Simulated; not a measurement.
# YbS: the crystal squeezed far

One table from this session's results is given with a row withheld; the runs are named, their logs left out.

Computed with an electronic-structure code (DFT, PBEsol, PAW with the program's default frozen-core files, scalar-relativistic, unless a step's input says otherwise).

5 further runs of the same task are left out: 5 that didn't finish.

## The starting structure

Symmetry: F-43m, No. 216, cubic system. The conventional cell has a = 6.117 Å, b = 6.117 Å, c = 6.117 Å, α = 90.00°, β = 90.00°, γ = 90.00°. Around Yb (site symmetry -43m) lie 4 S at 2.65 Å. Around S (site symmetry -43m) lie 4 Yb at 2.65 Å.

As a file:

```xyz
2
Lattice="0.0000 3.0586 3.0586 3.0586 0.0000 3.0586 3.0586 3.0586 0.0000" Properties=species:S:1:pos:R:3 pbc="T T T"
Yb    0.0000    0.0000    0.0000
S     1.5293    1.5293    1.5293
```

Whether this phase is the stable one at these pressures isn't tested.

Atoms are numbered in the order of the input: Yb1, S2.

Set-up of the first run:

The input, input.yaml:

```yaml
crystal:
  lattice:
    - [0.0, 3.058561326, 3.058561326]
    - [3.058561326, 0.0, 3.058561326]
    - [3.058561326, 3.058561326, 0.0]
  atoms:
    - { symbol: Yb, position: [0.0, 0.0, 0.0] }
    - { symbol: S, position: [0.25, 0.25, 0.25] }
kpoints:
  mp_grid: { grid: [11, 11, 11] }
scf:
  occupations: { method: fermi_dirac, width: 0.08 }
hamiltonian:
  xc: pbesol
  pseudopotentials: { kind: paw }
output:
  forces: true
  stress: true
relax:
  f_tol: 0.005
  max_steps: 40
  cell: {}
```

The run is started by

```bash
$ dft run input.yaml --threads 1 --pin off --max-ram 3072MiB --backend cpu --events-out ev --progress --plain --runs-dir out
```

Among the steps run: Cell relaxed at zero pressure, PAW; Volume scaled by 1, PAW; Volume scaled by 0.95, PAW; Volume scaled by 0.95, PAW (cutoff 250 eV); Volume scaled by 0.85, PAW; Volume scaled by 0.75, PAW; Volume scaled by 0.65, PAW; Volume scaled by 0.55, PAW; Volume scaled by 0.45, PAW; Volume scaled by 0.4, PAW; Volume scaled by 0.4, PAW (partial_waves polarizable).

One table of the session follows, with a row left open; its other results are not shown here.

| method | volume over the first | volume (Å³/atom) | pressure (GPa) |
| --- | --- | --- | --- |
| PAW | 1 | 28.743 | -0.03 |
| PAW | 0.95 | 27.306 | 2.53 |
| PAW | 0.85 | ? | ? |
| PAW | 0.75 | 21.557 | 23.27 |
| PAW | 0.65 | 18.683 | 46.22 |
| PAW | 0.55 | 15.809 | 88.03 |
| PAW | 0.45 | 12.934 | 166.55 |
| PAW | 0.4 | 11.497 | 231.60 |
| PAW (cutoff 250 eV) | 0.95 | 27.306 | 5.50 |
| PAW (partial_waves polarizable) | 0.4 | 11.497 | 231.55 |

Q: Estimate the row for PAW, 0.85 from the others.

**Answer.** volume (Å³/atom): 24.432; pressure (GPa): 10.19. In the column «volume (Å³/atom)» it lies between PAW, 0.75 (21.557) and PAW, 0.95 (27.306).

Limits of these values: Warnings in the runs' records: cutoff below recommended.

Cost: 11 timed runs behind this (inputs of 2 atoms) took 4.2 to 17 s of wall time each (median 6.2 s), on one thread of Arm Neoverse V2. The hosts were shared with other jobs. The program was a development build.
